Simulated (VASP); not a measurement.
**A vacancy on the Si site in a supercell of SiC (Moissanite 3C)**

Wanted: what a vacancy on the Si site costs in SiC (Moissanite 3C) and how the lattice relaxes round it. The start is a cell from a database of measured crystal structures.

Method: PBE; plane waves and PAW (Si, C), in the first sound run; inputs show where later runs differ, in VASP 6.6.1.

## (1) The host crystal

The structure is cubic, space group F-43m (No. 216). Conventional cell: a = 4.358 Å, b = 4.358 Å, c = 4.358 Å, α = 90.00°, β = 90.00°, γ = 90.00°. Nearest to Si lie 4 C at 1.89 Å. Nearest to C lie 4 Si at 1.89 Å. Farther neighbours are not listed.

Coordinates:

```
Si C
1.0
     0.00000    2.17900    2.17900
     2.17900    0.00000    2.17900
     2.17900    2.17900    0.00000
Si C
1 1
Direct
  0.00000 0.00000 0.00000
  0.75000 0.75000 0.75000
```

## (2) The host at zero pressure

First cell and atoms are relaxed at a raised cutoff, so that later runs start from this functional's own cell.

The input, INCAR:

```
SYSTEM = SiC
PREC = Accurate
ENCUT = 520
EDIFF = 1E-06
NELM = 120
ISMEAR = 0
SIGMA = 0.05
LREAL = .FALSE.
ALGO = Normal
GGA = PE
NBANDS = 10
LORBIT = 11
LWAVE = .FALSE.
LCHARG = .FALSE.
LASPH = .TRUE.
IBRION = 2
NSW = 40
ISIF = 3
EDIFFG = -0.02
POTIM = 0.4
```

The input, POSCAR:

```
SiC
1.0
    0.0000000000      2.1790000000      2.1790000000
    2.1790000000      0.0000000000      2.1790000000
    2.1790000000      2.1790000000      0.0000000000
Si C
1 1
Direct
    0.0000000000      0.0000000000      0.0000000000
    0.7500000000      0.7500000000      0.7500000000
```

The input, KPOINTS:

```
Automatic mesh
0
Gamma
5 5 5
0 0 0
```

PAW data sets: Si and C (PBE family, release 64).

Command:

```console
$ export OMP_NUM_THREADS=5
$ mpirun -np 1 vasp_std
```

What it wrote:

```text
[banner, memory and clock lines left out]
running    1 mpi-ranks, on    1 nodes
 distrk:  each k-point on    1 cores,    1 groups
 distr:  one band on    1 cores,    1 groups
 Offloading initialized ...    1 GPUs detected
 POSCAR found type information on POSCAR SiC
 POSCAR found :  2 types and       2 ions
 LDA part: xc-table for (Slater+PW92), standard interpolation
 POSCAR, INCAR and KPOINTS ok, starting setup
 FFT: planning ... GRIDC
 FFT: planning ... GRID_SOFT
 FFT: planning ... GRID
 WAVECAR not read
 entering main loop
       N       E                     dE             d eps       ncg     rms          rms(c)
DAV:   1     0.214949936926E+01    0.21495E+01   -0.38248E+03   208   0.667E+02
DAV:   2    -0.163239113218E+02   -0.18473E+02   -0.17157E+02   260   0.103E+02
DAV:   3    -0.168981871708E+02   -0.57428E+00   -0.57306E+00   236   0.162E+01
DAV:   4    -0.169006424497E+02   -0.24553E-02   -0.24550E-02   224   0.132E+00
DAV:   5    -0.169006536671E+02   -0.11217E-04   -0.11218E-04   234   0.826E-02    0.883E+00
DAV:   6    -0.150841175050E+02    0.18165E+01   -0.67722E+00   208   0.126E+01    0.391E+00
DAV:   7    -0.150299480532E+02    0.54169E-01   -0.38253E-01   232   0.381E+00    0.179E+00
DAV:   8    -0.150222582242E+02    0.76898E-02   -0.20606E-02   200   0.105E+00    0.162E-01
DAV:   9    -0.150224450766E+02   -0.18685E-03   -0.13264E-03   248   0.228E-01    0.114E-01
DAV:  10    -0.150225603036E+02   -0.11523E-03   -0.22077E-04   222   0.986E-02    0.230E-02
DAV:  11    -0.150225617669E+02   -0.14633E-05   -0.37240E-05   216   0.334E-02    0.602E-03
DAV:  12    -0.150225622044E+02   -0.43753E-06   -0.14155E-06   110   0.836E-03
   1 F= -.15022562E+02 E0= -.15022562E+02  d E =-.150226E+02
 curvature:   0.00 expect dE= 0.000E+00 dE for cont linesearch  0.000E+00
 trial: gam= 0.00000 g(F)=  0.275E-47 g(S)=  0.107E-01 ort = 0.000E+00 (trialstep = 0.100E+01)
 search vector abs. value=  0.107E-01
 bond charge predicted
       N       E                     dE             d eps       ncg     rms          rms(c)
DAV:   1    -0.150280946150E+02   -0.55328E-02   -0.16037E-01   200   0.283E+00    0.445E-01
DAV:   2    -0.150252474114E+02    0.28472E-02   -0.69608E-03   200   0.469E-01    0.222E-01
DAV:   3    -0.150246397624E+02    0.60765E-03   -0.95809E-04   214   0.189E-01    0.617E-02
DAV:   4    -0.150245300890E+02    0.10967E-03   -0.15521E-04   204   0.619E-02    0.265E-02
DAV:   5    -0.150245267812E+02    0.33078E-05   -0.56358E-06   216   0.151E-02    0.165E-02
DAV:   6    -0.150245255079E+02    0.12733E-05   -0.59800E-07   104   0.555E-03    0.425E-03
DAV:   7    -0.150245257571E+02   -0.24918E-06   -0.11932E-07   106   0.219E-03
   2 F= -.15024526E+02 E0= -.15024526E+02  d E =-.196355E-02
 trial-energy change:   -0.001964  1 .order   -0.002068   -0.010741    0.006606
 step:   0.6106(harm=  0.6192)  dis= 0.00000  next Energy=   -15.025818 (dE=-0.326E-02)
 bond charge predicted
       N       E                     dE             d eps       ncg     rms          rms(c)
DAV:   1    -0.150263389747E+02   -0.18135E-02   -0.24526E-02   202   0.112E+00    0.174E-01
DAV:   2    -0.150259121176E+02    0.42686E-03   -0.10409E-03   204   0.182E-01    0.865E-02
DAV:   3    -0.150258231726E+02    0.88945E-04   -0.14854E-04   216   0.741E-02    0.234E-02
DAV:   4    -0.150258094034E+02    0.13769E-04   -0.23272E-05   206   0.240E-02    0.106E-02
DAV:   5    -0.150258096902E+02   -0.28672E-06   -0.83259E-07   108   0.593E-03
   3 F= -.15025810E+02 E0= -.15025810E+02  d E =-.324749E-02
 curvature:  -0.31 expect dE=-0.315E-07 dE for cont linesearch -0.315E-07
 trial: gam=-0.00307 g(F)=  0.696E-47 g(S)=  0.102E-06 ort = 0.331E-04 (trialstep = 0.922E+00)
 search vector abs. value=  0.101E-09
 reached required accuracy - stopping structural energy minimisation
```

It took 7.2 s on 1 × NVIDIA H100 80GB HBM3, 81559 MiB with 1 MPI rank of AMD EPYC 7R13 (Zen 3), card shared with another run, shared host; peak memory 1.6 GiB.

Lines that name or quote the potential files are left out of all logs, and their timing lines are given in words.

From OUTCAR (step 2):

```text
ion  position               nearest neighbor table
   1  0.000  0.000  0.000-   2 1.89   2 1.89   2 1.89   2 1.89
   2  0.750  0.750  0.750-   1 1.89   1 1.89   1 1.89   1 1.89

  LATTYP: Found a face centered cubic cell.
 ALAT       =     4.3580000000

 Subroutine GETGRP returns: Found 24 space group operations
 (whereof 24 operations were pure point group operations)

The static configuration has the point symmetry T_d .

 Found     10 irreducible k-points:

   k-points           NKPTS =     10   k-points in BZ     NKDIM =     10   number of bands    NBANDS=     10

   dimension x,y,z NGX =    24 NGY =   24 NGZ =   24
   dimension x,y,z NGXF=    48 NGYF=   48 NGZF=   48

   ENCUT  =  520.0 eV  38.22 Ry    6.18 a.u.   5.73  5.73  5.73*2*pi/ulx,y,z

   NELECT =       8.0000    total number of electrons

 k-points in reciprocal lattice and weights: Automatic mesh
   0.00000000  0.00000000  0.00000000       0.008
   0.20000000  0.00000000  0.00000000       0.064
   0.40000000  0.00000000  0.00000000       0.064
   0.20000000  0.20000000  0.00000000       0.048
   0.40000000  0.20000000  0.00000000       0.192
  -0.40000000  0.20000000  0.00000000       0.192
  -0.20000000  0.20000000  0.00000000       0.096
   0.40000000  0.40000000  0.00000000       0.048
  -0.40000000  0.40000000  0.00000000       0.096
  -0.40000000  0.40000000  0.20000000       0.192

 average (electrostatic) potential at core
       1 -80.5809       2 -44.9524

 E-fermi :   8.1987

 k-point     1 :       0.0000    0.0000    0.0000
  band No.  band energies     occupation
      1      -7.3357      2.00000
      2       7.9580      2.00000
      3       7.9580      2.00000
      4       7.9580      2.00000
      5      14.0108      0.00000
      6      15.1429      0.00000
      7      15.1429      0.00000
      8      15.1429      0.00000
      9      22.3586      0.00000
    ...

 k-point     2 :       0.2000    0.0000    0.0000
  band No.  band energies     occupation
      1      -6.5720      2.00000
      2       4.8412      2.00000
      3       7.5177      2.00000
      4       7.5177      2.00000
      5      14.0165      0.00000
      6      15.7475      0.00000
      7      15.7475      0.00000
      8      16.5957      0.00000
      9      20.7649      0.00000
    ...

 k-point     3 :       0.4000    0.0000    0.0000
  band No.  band energies     occupation
      1      -4.5340      2.00000
      2       0.5191      2.00000
      3       6.9839      2.00000
      4       6.9839      2.00000
      5      13.3361      0.00000
      6      15.2683      0.00000
      7      15.2683      0.00000
      8      17.9048      0.00000
      9      23.4560      0.00000
    ...

  Total        0.0013260      0.0013260      0.0013260     -0.0000000     -0.0000000      0.0000000
  in kB        0.1011270      0.1011270      0.1011270     -0.0000000     -0.0000000      0.0000000
  external PRESSURE =       0.1011270 kB  Pullay stress =       0.0000000 kB

  energy-cutoff  :      520.00
  volume of cell :       21.01
      direct lattice vectors                 reciprocal lattice vectors
     0.000000000  2.190059734  2.190059734    -0.228304275  0.228304275  0.228304275
     2.190059734  0.000000000  2.190059734     0.228304275 -0.228304275  0.228304275
     2.190059734  2.190059734 -0.000000000     0.228304275  0.228304275 -0.228304275

 POSITION                                       TOTAL-FORCE (eV/Angst)
 -----------------------------------------------------------------------------------
      0.00000      0.00000      0.00000        -0.000000     -0.000000     -0.000000
      3.28509      3.28509      3.28509         0.000000      0.000000      0.000000
 -----------------------------------------------------------------------------------
    total drift:                               -0.000000     -0.000000     -0.000000

  FREE ENERGIE OF THE ION-ELECTRON SYSTEM (eV)
  ---------------------------------------------------
  free  energy   TOTEN  =       -15.0258096902 eV

  energy  without entropy=      -15.0258096902  energy(sigma->0) =      -15.02580969

 reached required accuracy - stopping structural energy minimisation

 total charge
# of ion       s       p       d       tot
------------------------------------------
    1        0.704   0.963   0.000   1.667
    2        0.833   1.700   0.000   2.533
--------------------------------------------------
tot          1.537   2.663   0.000   4.200

[... 3 further parts left out ...]
```

The gap is read on the k-mesh alone, so it is an upper bound where the band edges lie off the mesh. The run keeps the 24 symmetry operations of its start, so it cannot find a distortion of lower symmetry.

Step by step:

| step | energy less that of the first step (eV) | largest force (eV/Å) | pressure (GPa) | volume (Å³) |
| --- | --- | --- | --- | --- |
| 1 | 0.0000 | 0.0000 | 3.34 | 20.69 |
| 2 | -0.0020 | 0.0000 | -2.00 | 21.21 |
| 3 | -0.0032 | 0.0000 | 0.01 | 21.01 |

| conventional cell, symmetrised | before | after | change |
| --- | --- | --- | --- |
| a (Å) | 4.358 | 4.380 | +0.5 % |
| b (Å) | 4.358 | 4.380 | +0.5 % |
| c (Å) | 4.358 | 4.380 | +0.5 % |
| volume (Å³/atom) | 10.35 | 10.50 | +1.5 % |

Final coordinates:

```
Si C
1.0
     0.00000    2.19006    2.19006
     2.19006    0.00000    2.19006
     2.19006    2.19006    0.00000
Si C
1 1
Direct
  0.00000 0.00000 0.00000
  0.75000 0.75000 0.75000
```

A gap read on the k-mesh alone can miss the band edges.

This step gave:

```
electronic cycles                               : 24
electrons                                       : 8
free energy (TOTEN)                             : -15.03 eV
Fermi energy                                    : 8.199 eV
labelled metallic, from the levels on this mesh : no
gap on the k-mesh                               : 1.815 eV
least direct gap on the k-mesh                  : 4.767 eV
```

The run ended after 3 ionic steps, 0.003 eV below its first step, once forces and stress met EDIFFG = -0.02.

[end of part 1 of 17]

[Lines on the potential files, build, host, timing and source positions are cut from VASP's logs without a mark.]

[Logs are printed without paths, hosts, clocks, repeated set-up lines and the standing remarks that a program may print on its own settings, such as how far it seeks lower states.]

[Hosts, paths, dates, database ids (printed as entryN), source tags and the programs' standing remarks are cut or masked in the printed files.]

[In band tables of VASP the shares of atoms and orbitals are scaled to a sum of 1 inside the atoms' spheres.]

[Runs that stopped without an error message from VASP are left out.]
